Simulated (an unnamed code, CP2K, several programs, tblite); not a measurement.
Energy against volume for ZnHgO2 as one 4-atom ordering (R3m) on the zincblende lattice, at fixed shape and fractional coordinates, computed by several methods (PBE and r2SCAN, where shown, with plane waves in the unnamed code); the cell shown is that of r2SCAN. With free coordinates or axes held, a curve is too stiff, and on another method's shape its minimum isn't the method's own volume. The symmetry is R3m (No. 160, trigonal); conventional cell a = 3.330 Å, c = 17.789 Å, 14.23 Å³ an atom. Around Zn lie 4 O at 1.90–2.02 Å; around Hg lie 4 O at 2.20–2.26 Å; around O lie 3 Zn at 2.02 Å and 1 Hg at 2.20 Å; around O lie 1 Zn at 1.90 Å and 3 Hg at 2.26 Å. Values at 0 K without nuclear motion; spin polarisation is off, and the phase may be a hypothetical one. Energies count from each curve's lowest point; fits are third-order Birch-Murnaghan.

```cif
data_structure
_symmetry_space_group_name_H-M 'P 1'
_symmetry_Int_Tables_number 1
_cell_length_a 6.2335
_cell_length_b 6.2335
_cell_length_c 6.2335
_cell_angle_alpha 30.981
_cell_angle_beta 30.981
_cell_angle_gamma 30.981
_cell_volume 56.93
loop_
_atom_site_label
_atom_site_type_symbol
_atom_site_fract_x
_atom_site_fract_y
_atom_site_fract_z
_atom_site_occupancy
Zn1 Zn 0.99887 0.99887 0.99887 1
Hg1 Hg 0.49148 0.49148 0.49148 1
O1 O 0.36782 0.36782 0.36782 1
O2 O 0.89183 0.89183 0.89183 1
```

PBE/DZVP (CP2K), on the shape of the cell shown:

| V (Å³/atom) | E (meV/atom) |
| --- | --- |
| 12.526 | 195.06 |
| 13.380 | 75.90 |
| 14.234 | 16.09 |
| 15.088 | 0.00 |
| 15.942 | 15.21 |

V₀ = 15.06 Å³ an atom and B₀ = 105 GPa.

PBE/SZV (CP2K), on the shape of the cell shown:
```csv
V (Å³/atom),E (meV/atom)
12.526,297.02
13.380,137.67
14.234,46.19
15.088,4.91
15.942,0.00
```
The lowest point is an end point, so the minimum isn't bracketed.

Q: PBE, on the shape of its own relaxed cell, gives
```tsv
V (Å³/atom)	E (meV/atom)
14.025	19.65
14.472	4.66
14.920	0.00
15.367	4.13
15.815	15.63
```
What equilibrium volume and bulk modulus follow?

A: V₀ = 14.92 Å³ an atom and B₀ = 104 GPa.

GFN2-xTB (tblite), on the shape of the cell shown, as a cluster of 108 atoms at the zone centre:
```tsv
V (Å³/atom)	E (meV/atom)
12.526	0.00
13.380	6.51
14.234	26.85
15.088	59.47
15.942	109.22
```
The lowest point is an end point, so the minimum isn't bracketed.

Q: r2SCAN, on the shape of its own relaxed cell, gives
```csv
V (Å³/atom),E (meV/atom)
13.380,22.36
13.807,5.27
14.234,0.00
14.661,4.69
15.088,17.77
```
What equilibrium volume and bulk modulus follow?

A: V₀ = 14.23 Å³ an atom and B₀ = 124 GPa.

Wall-clock times, where recorded: PBE single point in the unnamed code (5 runs, 4 atoms), 4.1 to 4.8 s each on 2 threads; r2SCAN single point in the unnamed code (5 runs, 4 atoms), 12 to 15 s each on 2 threads. They ran on Arm Neoverse V1. Each time covers all that its run computed. The hosts were shared, so the times are rough. The unnamed code was a development build.
